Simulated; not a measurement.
A calculation with the unnamed code. Plane-wave DFT: an element X is put into a periodic supercell of the crystal below and the atoms relax. X is one of the candidates, and is told by the neutral defect's formation energy over the elements (uncorrected), its moments where the run had spin, and its relaxed neighbours, eight at most.

```
cell
1.0
     4.2300    0.0000    0.0000
     0.0000    4.2300    0.0000
     0.0000    0.0000    4.2300
La Pd
1 3
Direct
  0.0000 0.0000 0.0000
  0.0000 0.5000 0.5000
  0.5000 0.5000 0.0000
  0.5000 0.0000 0.5000
```

host atoms in supercell: 32
functional: PBE
wave cutoff: 420 eV
k mesh: 3, 3, 3
k shift: 0, 0, 0 mesh steps
gaussian smearing: 0.05 eV
start displacement: 0.05 angstrom
electrons started on: no chosen atoms
candidate elements: C, N, Na, In, Ba, Hf
found formation energy: 2.86 eV
found largest move from host sites: 0.31 angstrom

```tsv
supercell vector	supercell times a (host cell vectors)	supercell times b (host cell vectors)	supercell times c (host cell vectors)
A	0	-2	0
B	2	0	0
C	0	0	2
```

```json
{"change element": "X", "change kind": "interstitial", "change place a (host cell vectors)": "0", "change place b (host cell vectors)": "0", "change place c (host cell vectors)": "0.5"}
```

```csv
found neighbour element,found neighbour distance (angstrom)
Pd,2.059
Pd,2.059
Pd,2.059
Pd,2.06
La,2.425
La,2.425
```

Task: Which element is X?

Result: C.

Caveats: one random start near the defect, so other minima are possible; the supercell is small.

Wall time of the runs: PBE cell relaxation (4 atoms), 3.4 s; PBE single point (32 atoms), 9.2 s; PBE relaxation (33 atoms), 7.4 min. They ran on 8 threads of Arm Neoverse V2. Launch command: `dft run input.yaml --threads 8 --pin off --max-ram 14336MiB --backend cpu --events-out ev --progress --plain --runs-dir out`. The times give a sense of scale, and aren't a controlled comparison. The machines were shared, and the program was a development build.
